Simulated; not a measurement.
All numbers below come from an electronic-structure code, DFT PBE, scalar-relativistic, plane waves, PAW. All cells share a 420 eV cutoff and Γ-centred k meshes spaced at most about 0.3 Å⁻¹ (about 0.25 or finer for metals, 2π included). Spin is collinear.

All energies are static (0 K, no zero-point motion).

Two forms of MoBrF3 were relaxed alike.

1. (parallel moments up to 1.0 μB, with smaller opposite ones on Br)

```
CELL_PARAMETERS angstrom
3.97362 0.00000 0.00000
0.00000 3.97362 0.00000
0.00000 0.00000 6.57988
ATOMIC_POSITIONS crystal
Mo 0.50000 0.50000 0.58422
Br 0.00000 0.00000 0.90452
F 0.50000 0.50000 0.30381
F 0.50000 0.00000 0.54433
F 0.00000 0.50000 0.54433
```

2. (opposed, unequal moments (Mo +1.6, Br -0.5 μB) on the magnetic atoms; signs in the order of the file + − 0 0 0)

```
CELL_PARAMETERS angstrom
4.19801 0.00000 0.00000
0.00000 4.19801 0.00000
0.00000 0.00000 4.19801
ATOMIC_POSITIONS crystal
Mo 0.00000 0.00000 0.00000
Br 0.50000 0.50000 0.50000
F 0.00000 0.00000 0.50000
F 0.00000 0.50000 0.00000
F 0.50000 0.00000 0.00000
```

Question: Which form is favoured at zero pressure, and by what margin per atom?

Answer: Cell 1 is lower, by 147 meV/atom. Cell 1 has space group P4mm (No. 99), 20.8 Å³/atom and no gap on its mesh; cell 2 has the cubic perovskite type, space group Pm-3m (No. 221), 14.8 Å³/atom and no gap. Counting Br or F atoms around Mo (for each partner element, those within 1.25 times its shortest distance or 1.15 times the sum of covalent radii, where it is the nearest in units of that sum or under 1.3; a plus sign parts groups by distance over the sum of covalent radii), cell 1 has Mo 5+4 and cell 2 has Mo 6. Their magnetic states differ too, which can make part of the margin. In cell 1, around Mo lie 1 F at 1.85 Å, 4 F at 2.00 Å and 4 Br at 3.51 Å; around Br lie 4 F at 3.09 Å, 4 Mo at 3.51 Å, 4 F at 3.85 Å and 4 Br at 3.97 Å; F on a site of symmetry 4mm is surrounded by 1 Mo at 1.85 Å, 4 F at 2.54 Å and 4 Br at 3.85 Å; 1 more site not described. In cell 2, Mo is surrounded by 6 F at 2.10 Å; Br has 12 F at 2.97 Å (long against covalent radii, as for large ions); F has 2 Mo at 2.10 Å, 4 Br at 2.97 Å and 8 F at 2.97 Å. Both come from invented guesses.

Weakly bound directions are ill-defined at this level, which has no dispersion term (P4mm), and this can change margins and order among such cells. Another magnetic order may lie lower. Cells relaxed within their symmetry can be saddle points.
